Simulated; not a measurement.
MgGeP2, ordered on the zincblende lattice (R3m) with 8 atoms a cell, relaxed with r2SCAN. The symmetry is R3m (No. 160, trigonal); a = 3.987 Å, c = 39.560 Å in the conventional setting, 22.69 Å³ an atom. Around Mg lie 4 P at 2.45–2.70 Å; around Mg lie 4 P at 2.48–2.49 Å; around Ge lie 4 P at 2.18–2.47 Å; around Ge lie 4 P at 2.36–2.43 Å; around P lie 4 Mg at 2.45–2.49 Å; around P lie 1 Ge at 2.18 Å and 3 Mg at 2.48 Å; around P lie 4 Ge at 2.36–2.47 Å; around P lie 3 Ge at 2.43 Å and 1 Mg at 2.70 Å.

The questions ask for values computed with an electronic-structure code on this geometry. These are computed values for a non-magnetic cell that may be hypothetical; none is a measurement.

**Question.** What gap does PBE give, and where are the band edges?

**Answer.** PBE gives no gap: the lowest nominally empty band dips 0.38 eV below the top of the last filled one (its bottom at L, the top at F–Γ (0.60 of the way from F)), so the cell is a metal or semimetal at this level.

**Question.** Estimate the gap with PBE+SOC on 8×8×8.

**Answer.** PBE+SOC gives no gap: the lowest nominally empty band dips 0.38 eV below the top of the last filled one (its bottom at L, the top at F–Γ (0.60 of the way from F)), so the cell is a metal or semimetal at this level.

**Question.** How does the gap change from PBE to r2SCAN (8×8×8)?

**Answer.** With r2SCAN the bands overlap by 0.37 eV (counted from 1, band 34 peaks at F–Γ (0.60 of the way from F) and band 35 bottoms out at L): no gap.

Only the levels marked +SOC include spin-orbit coupling.

Where an edge lies off the special points, it is a point of the mesh or the k point where a search put PBE's edge or least direct gap, reused for the other functionals, whose own edges may lie a little apart.

Cost: 5 timed runs behind this (inputs of 8 atoms) needed 24 s to 2.1 min of wall time each (median 44 s), on 2 threads of AMD EPYC 7R13 (Zen 3), plus one NVIDIA H100 GPU for one of the runs. For example: PBE band structure, 24 s on 2 threads; r2SCAN single point, 44 s on 2 threads; r2SCAN relaxation, 98 s on 2 threads; PBE relaxation, 2.1 min on 2 threads. The times give a sense of scale, and aren't a controlled comparison. The hosts were shared with other jobs. The program was a development build.
